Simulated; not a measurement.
Notes on Ba2TaInO6

```
Ba In Ta O
1.0
     0.00000    6.02850    0.00000
     6.02850    0.00000    0.00000
     3.01425    3.01425   -4.27383
Ba In Ta O
2 1 1 6
Direct
  0.75000 0.25000 0.50000
  0.25000 0.75000 0.50000
  0.00000 0.00000 0.00000
  0.50000 0.50000 0.00000
  0.26410 0.26410 0.47180
  0.73590 0.73590 0.52820
  0.28000 0.22290 0.00000
  0.22290 0.72000 0.00000
  0.72000 0.77710 0.00000
  0.77710 0.28000 0.00000
```

Level: PBE, no spin polarisation; 420 eV; 6×6×6 Γ-centred mesh; fermi-dirac occupations (width 0.1 eV); the program, fixed geometry.

Q: Metal or insulator? Give the gap.

A: The gap is 3.57 eV, indirect (the least direct gap found is 3.60 eV).

Q: Describe some of the short contacts.

A: Ta–O at 2.02 Å: least valence density 0.81 e/Å³ and ELF 0.25 there. In–O at 2.16 Å: least valence density 0.51 e/Å³ and ELF 0.15 there. Ba–O at 2.85 Å: least valence density 0.17 e/Å³ and ELF 0.10 there, a closed-shell (ionic or weak) contact. These are pseudo-fields; inside the PAW spheres they differ from the all-electron ones.

Q: What is the character of the valence top and the conduction bottom?

A: Within 0.7 eV of the edges, the states project mainly on O p (96 %) below the gap and on Ta d (65 %) and O p (22 %) above it.

Q: How is the charge shared?

A: Bader charges in e: Ba +1.56, Ta +2.79, In +1.88, O -1.30. In the mean Ta gives up most and O takes most.

Q: Is it stable against the elements?

A: -2.60 eV an atom against the elements' usual phases (free molecules for gases, crystals otherwise, with no correction for O₂ or N₂), so it is bound against them; other compounds may still compete. Relaxing would lower it.

Origin: a known structure type with other elements, at an estimated volume, so it need not be a known compound. Caveats: atoms or cell far from equilibrium.

Cost: the run behind this (10 atoms in its input) needed 2 min (wall time) on one thread (processor not recorded). The program was a development build.
